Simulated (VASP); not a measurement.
# HfS2: single point with PBE+D3(BJ)

Slab: HfS2, a slab with vacuum.

```
CELL_PARAMETERS angstrom
3.62233 0.00000 0.00000
-1.81116 3.13703 0.00000
0.00000 0.00000 32.00000
ATOMIC_POSITIONS crystal
Hf 0.00000 0.00000 0.50000
S 0.33333 0.66667 0.54540
S 0.66667 0.33333 0.45460
```

The cell was built by a generator and needn't be a form met in nature.

- Program: VASP 6.6.1
- Task: single point
- Functional: PBE
- Dispersion: D3(BJ)
- Potentials or basis: VASP PAW PBE potentials, release 64 (Hf_pv, S)
- Cutoff: 520 eV
- k mesh: 9 × 9 × 1
- Occupations: gaussian, width 0.02 eV
- Spin: no spin polarisation
- Dipole correction: yes
- Further INCAR settings: ALGO = Normal; EDIFF = 1e-06; NBANDS = 18

```json
{
  "Largest force": "0.058 eV/Å",
  "Band gap on the k mesh": "1.26 eV, indirect (least direct gap 2.08 eV)",
  "Dispersion energy per atom": "-0.228 eV"
}
```

Forces on the atoms (eV/Å):
```
Hf   0.000  0.000  0.000
S    0.000  0.000 -0.058
S    0.000  0.000  0.058
```

Levels at points of the mesh, in eV from the valence-band top:
```tsv
k point	band 9	band 10	band 11	band 12	band 13	band 14
(0.00, 0.00, 0.00)	-0.91	0.00	0.00	2.08	2.08	2.78
```

Run time: 2.7 min on 1 thread of Intel(R) Xeon(R) Platinum 8559C (Emerald Rapids), with other jobs on the host, peak memory 0.47 GiB.

Caveat: spin-orbit coupling is left out, which moves the levels of the heavy elements. PBE gaps usually lie below the measured ones, often by a third to a half.
